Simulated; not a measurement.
**Run, Sr2CaGaCuSnHWO6**

input.yaml

```yaml
crystal:
  lattice:
    - [4.902988, 0.00881, -0.007603]
    - [0.009333, 5.205091, -0.001935]
    - [-0.013911, -0.003341, 8.917469]
  atoms:
    - { symbol: H, position: [0.473066, 0.366773, 0.192739] }
    - { symbol: Sn, position: [0.941296, 0.824735, 0.068417] }
    - { symbol: Ga, position: [0.472155, 0.040943, 0.163144] }
    - { symbol: Ca, position: [0.945317, 0.418287, 0.296846] }
    - { symbol: Sr, position: [0.109469, 0.315158, 0.817654] }
    - { symbol: Sr, position: [0.583795, 0.818152, 0.817532] }
    - { symbol: Cu, position: [0.10508, 0.810962, 0.561322], spin: 1.0 }
    - { symbol: O, position: [0.574226, 0.316011, 0.772697] }
    - { symbol: O, position: [0.069859, 0.848746, 0.837957] }
    - { symbol: W, position: [0.613756, 0.320694, 0.548462], spin: 1.0 }
    - { symbol: O, position: [0.311709, 0.108964, 0.544243] }
    - { symbol: O, position: [0.361259, 0.640825, 0.534007] }
    - { symbol: O, position: [0.875964, 0.536514, 0.558068] }
    - { symbol: O, position: [0.785252, 0.037768, 0.545512] }
kpoints:
  mp_grid: { grid: [4, 4, 2], shift: [0.5, 0.5, 0.5] }
magnetization:
  spin_polarized: true
scf:
  occupations: { method: fermi_dirac, width: 0.1181 }
  lower_state_search: "off"
  max_iter: 200
hamiltonian:
  pseudopotentials: { kind: paw }
  xc: pbesol
basis:
  ecutwfc: 420
  fft_grid_basis: typed
output:
  forces: true
  stress: true
  eigenvalues: true
  bader: true
  populations: true
  elf: true
  write_potential: true
  volumetric_format: npy
  dos:
    e_range: [-12, 8]
    de: 0.05
    projected:
      site_lists:
        Ca: [Ca]
        Cu: [Cu]
        Ga: [Ga]
        H: [H]
        O: [O]
        Sn: [Sn]
        Sr: [Sr]
        W: [W]
checkpoint:
  read: saved_state
```

The run starts from an earlier solution of this cell. No atom carries over 0.3 μB, and the net moment is 0.38 μB a cell; the state need not be the lowest.

Output (shortened):

```
SCF iter   1: F=—  Δρ=4.33e-3  dr2=9.04e-3  dr2_m=7.48e-3  M=0.381 μB ∫|m|=0.420 μB
SCF iter   2: F=—  Δρ=3.12e-3  dr2=4.79e-3  dr2_m=3.68e-3  M=0.381 μB ∫|m|=0.418 μB
SCF iter   3: F=—  Δρ=2.20e-3  dr2=2.87e-3  dr2_m=1.82e-3  M=0.381 μB ∫|m|=0.416 μB
SCF iter   4: F=—  Δρ=7.74e-4  dr2=1.73e-4  dr2_m=8.89e-4  M=0.382 μB ∫|m|=0.416 μB
SCF iter   5: F=—  Δρ=4.63e-4  dr2=7.07e-5  dr2_m=4.38e-4  M=0.382 μB ∫|m|=0.415 μB
SCF iter   6: F=—  Δρ=3.25e-4  dr2=2.46e-5  dr2_m=2.16e-4  M=0.382 μB ∫|m|=0.415 μB
SCF iter   7: F=—  Δρ=2.29e-4  dr2=7.37e-6  dr2_m=1.07e-4  M=0.382 μB ∫|m|=0.415 μB
SCF iter   8: F=—  Δρ=1.60e-4  dr2=2.02e-6  dr2_m=5.28e-5  M=0.382 μB ∫|m|=0.414 μB
SCF iter   9: F=—  Δρ=1.13e-4  dr2=1.29e-6  dr2_m=2.62e-5  M=0.382 μB ∫|m|=0.414 μB
SCF iter  10: F=—  Δρ=5.40e-5  dr2=2.40e-5  dr2_m=3.12e-8  M=0.382 μB ∫|m|=0.414 μB
SCF iter  11: F=—  Δρ=9.34e-6  dr2=4.92e-7  dr2_m=5.94e-8  M=0.382 μB ∫|m|=0.414 μB
SCF iter  12: F=—  Δρ=6.20e-6  dr2=3.57e-7  dr2_m=3.70e-8  M=0.382 μB ∫|m|=0.414 μB
SCF iter  13: F=—  Δρ=6.29e-6  dr2=2.36e-7  dr2_m=2.44e-8  M=0.382 μB ∫|m|=0.413 μB
SCF iter  14: F=-38697.8859 eV  Δρ=3.49e-6  dr2=2.26e-8  dr2_m=1.35e-8  M=0.381 μB ∫|m|=0.413 μB
SCF iter  15: F=-38697.8859 eV  Δρ=3.69e-6  dr2=1.94e-8  dr2_m=1.23e-8  M=0.381 μB ∫|m|=0.413 μB
SCF iter  16: F=-38697.8859 eV  Δρ=3.88e-6  dr2=4.31e-8  dr2_m=8.50e-9  M=0.381 μB ∫|m|=0.413 μB
SCF iter  17: F=-38697.8859 eV  Δρ=2.72e-6  dr2=6.04e-8  dr2_m=2.17e-9  M=0.381 μB ∫|m|=0.412 μB
SCF iter  18: F=-38697.8859 eV  Δρ=8.43e-7  dr2=5.97e-9  dr2_m=2.77e-10  M=0.380 μB ∫|m|=0.411 μB
Magnetization: 0.3802 μB (63.6901 up, 63.3099 down)
Absolute magnetization: 0.4099 μB (∫|ρ↑−ρ↓|, with the PAW one-centre terms)
Spin contamination: 0.0176 ħ² per cell (⟨S²⟩ above its minimum at these occupations)
Per-site moments (μB) at R_I (Å): [(5.443e-5, 0.7079), (8.710e-5, 0.8891), (0.0003, 0.7079), (-0.0009, 1.0038), (-6.687e-5, 0.9549), (-7.033e-5, 0.9881), (0.1976, 0.6410), (-0.0005, 0.8290), (0.0011, 0.8891), (0.0064, 0.6985), (0.0400, 0.7629), (0.0423, 0.6410), (0.0295, 0.7063), (0.0174, 0.6985)]
Free energy (F): -38697.8859 eV
Harris-Foulkes:  -38697.8859 eV  (|F-HF|=3.28e-9)
Internal energy: -38697.7147 eV  (E = F + TS)
E sigma→0 (E₀):  -38697.8003 eV
Entropy (-TS):   -0.1713 eV (-12.233 meV/atom)
Fermi energy:    9.3869 eV
--- Per-component energies (eV) ---
  E_band       = -1266.4436
  E_kinetic    = 2896.2625
  E_local      = -17281.7712  (includes V_loc(G=0)·N_el)
  E_nonlocal   = 1549.7625
  E_hartree    = 7418.9094
  E_xc         = -1730.3377
  E_vxc        = -1578.9332  (∫ρ·V_xc dr)
  E_paw        = -23109.5674  (= ΣΔE_a)
  E_vpaw       = -1689.5998  (= ΣTr[D̂ρ^β])
  E_aug_tail   = 0.0136  (compensation charges beyond the density's cutoff)
  E_ewald      = -8443.1614
  E_core_change = 2.1750  (= ΣΔE_core)
  E_smearing   = -0.1713  (= −TS)
--- Forces (eV/Å), atoms counted from 1 ---
  atom   1  H     -0.1001    -0.0343    -0.0756
  atom   2  Sn     1.8777     0.5721     1.7872
  atom   3  Ga    -0.3032     0.4803     0.4255
  atom   4  Ca     1.4735    -0.3455    -0.5871
  atom   5  Sr    -0.8298     0.1773    -0.3557
  atom   6  Sr    -1.2565    -0.0425    -2.5286
  atom   7  Cu    -6.4192     5.9976     0.5205
  atom   8  O      1.1578     0.6308     0.0513
  atom   9  O      0.1806    -0.1724    -0.1004
  atom  10  W     -9.8667    -0.3285     2.3789
  atom  11  O     -2.1209     1.1834    -0.0516
  atom  12  O      8.2720    -6.8139    -1.4088
  atom  13  O      3.9370     2.6507     0.1443
  atom  14  O      3.9979    -3.9550    -0.1997
--- Stress (GPa, compression-positive) ---
       19.8719      -0.5426      -1.2423
       -0.5426      12.3454      -0.2637
       -1.2423      -0.2637       3.0239
  P = ⅓ Tr σ = 11.7470 GPa (117.470 kbar)
--- Löwdin populations: 14 sites ---
  site symbol       q [e]    m [muB]
     0      H      1.1674     0.0000
     1     Sn     14.3290     0.0002
     2     Ga     13.7438     0.0055
     3     Ca      8.3457    -0.0004
     4     Sr      8.3000    -0.0001
     5     Sr      8.2879     0.0000
     6     Cu     17.8628     0.1846
     7      O      7.0267    -0.0009
     8      O      7.1286     0.0012
     9      W     12.5859     0.0079
    10      O      6.7670     0.0503
    11      O      6.8802     0.0710
    12      O      6.7097     0.0364
    13      O      6.6031     0.0212
  spilling = 0.0099 (of n_electrons = 127.0000)
```

Origin: two films stacked, so it need not be a known compound. Caveats: the k mesh is coarse if the cell is a metal; atoms or cell far from equilibrium.

Time and hardware: the run behind this (14 atoms in its input) took 2.8 min on 2 threads (processor not recorded). The program was a development build.
